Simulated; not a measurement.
**CuS: single point with PBEsol+U**

CuS:

```
CELL_PARAMETERS angstrom
3.43555 0.00000 0.00000
-1.71777 2.97527 0.00000
0.00000 0.00000 3.35293
ATOMIC_POSITIONS crystal
Cu 0.00000 0.00000 0.00000
S 0.66667 0.33333 0.50000
```

Measurements of this composition are mostly on another form, of space group No. 194.

```yaml
Program: an electronic-structure code
Task: single point
Functional: PBEsol
Potentials_or_basis: all-electron LAPW, scalar-relativistic
Cutoff: 222 eV (chosen from the basis error)
Basis_error_allowed: 0.001 eV/atom
k_mesh: 6 × 6 × 6
Occupations: gaussian, width 0.05 eV
Spin: no spin polarisation
Hubbard_terms: Cu d U = 4 eV
```

```yaml
Pressure: -12.4 GPa
Band_gap_on_the_k_mesh: none (metal or under the smearing width)
```

Stress tensor (GPa, compression positive):
```
-10.52   0.00   0.00
  0.00 -10.52   0.00
  0.00   0.00 -16.24
```

Levels at points of the mesh, in eV from the Fermi level:
| k point | band 13 | band 14 | band 15 | band 16 | band 17 | band 18 | band 19 | band 20 |
| --- | --- | --- | --- | --- | --- | --- | --- | --- |
| (0.00, 0.00, 0.00) | -2.91 | -2.91 | -1.32 | 0.29 | 0.29 | 2.05 | 7.45 | 8.32 |
| (0.00, 0.00, -0.50) | -3.27 | -3.27 | -2.75 | 0.61 | 0.61 | 6.43 | 7.24 | 10.49 |
| (0.00, -0.50, 0.00) | -2.99 | -2.98 | -2.54 | -1.42 | 0.64 | 3.97 | 7.21 | 8.64 |
| (0.00, -0.50, -0.50) | -2.86 | -2.85 | -2.43 | -1.99 | 0.56 | 1.25 | 6.30 | 7.19 |

Run time: 9.7 s on 1 thread of Arm Neoverse V1, on a shared host, peak memory 0.26 GiB.

Caveat: the k mesh is thin for a metal, which can move the energy by tens of meV per atom; U is the effective U less J, on atomic orbitals that reach past the spheres; the run has no spin polarisation; U without spin polarisation on a metal has little footing.
